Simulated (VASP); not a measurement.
# Pt: band structure

Pt, Fm-3m (no. 225), 1 atom in the cell. LAK; PAW potentials Pt (PBE set).

What the run is for: bands; Route: KPOINTS_OPT.

## Input

INCAR:
```
SYSTEM = Pt
  METAGGA = LAK
  ISMEAR = 1
  SIGMA = 0.05
  LWAVE = .FALSE.
  LCHARG = .FALSE.
  NBANDS = 29
  PREC = Accurate
  LASPH = .TRUE.
  LREAL = .FALSE.
  ALGO = Normal
  EDIFF = 1E-7
  NELM = 120
  GGA_COMPAT = .FALSE.
  ENCUT = 460
  LMAXMIX = 4
  LMIXTAU = .TRUE.
```

KPOINTS:
```
Automatic mesh
0
Gamma
  27 27 27
  0 0 0
```

KPOINTS_OPT:
```
path GXWKGLUWLK,UX
12
line-mode
reciprocal
 0.0000000000  0.0000000000  0.0000000000  G
 0.5000000000  0.0000000000  0.5000000000  X

 0.5000000000  0.0000000000  0.5000000000  X
 0.5000000000  0.2500000000  0.7500000000  W

 0.5000000000  0.2500000000  0.7500000000  W
 0.3750000000  0.3750000000  0.7500000000  K

 0.3750000000  0.3750000000  0.7500000000  K
 0.0000000000  0.0000000000  0.0000000000  G

 0.0000000000  0.0000000000  0.0000000000  G
 0.5000000000  0.5000000000  0.5000000000  L

 0.5000000000  0.5000000000  0.5000000000  L
 0.6250000000  0.2500000000  0.6250000000  U

 0.6250000000  0.2500000000  0.6250000000  U
 0.5000000000  0.2500000000  0.7500000000  W

 0.5000000000  0.2500000000  0.7500000000  W
 0.5000000000  0.5000000000  0.5000000000  L

 0.5000000000  0.5000000000  0.5000000000  L
 0.3750000000  0.3750000000  0.7500000000  K

 0.6250000000  0.2500000000  0.6250000000  U
 0.5000000000  0.0000000000  0.5000000000  X
```

POSCAR:
```
Pt
1.0
    0.0000000000      1.9609000000      1.9609000000
    1.9609000000      0.0000000000      1.9609000000
    1.9609000000      1.9609000000      0.0000000000
Pt
1
Direct
    0.0000000000      0.0000000000      0.0000000000
```

Commands:
```
cat potpaw_PBE.64/Pt/POTCAR > POTCAR
mpirun -np 1 vasp_std > vasp.out
```

## Result

- Smallest gap over path and mesh (eV): 0.000
- Fermi level (eV): 11.251

Limits: Spin-orbit coupling is off, though it shifts bands of the heavy elements by a tenth of an eV or more.

VASP 6.6.1 took 485 s on 1 core (Intel Xeon 6975P-C (Granite Rapids)), a shared host.
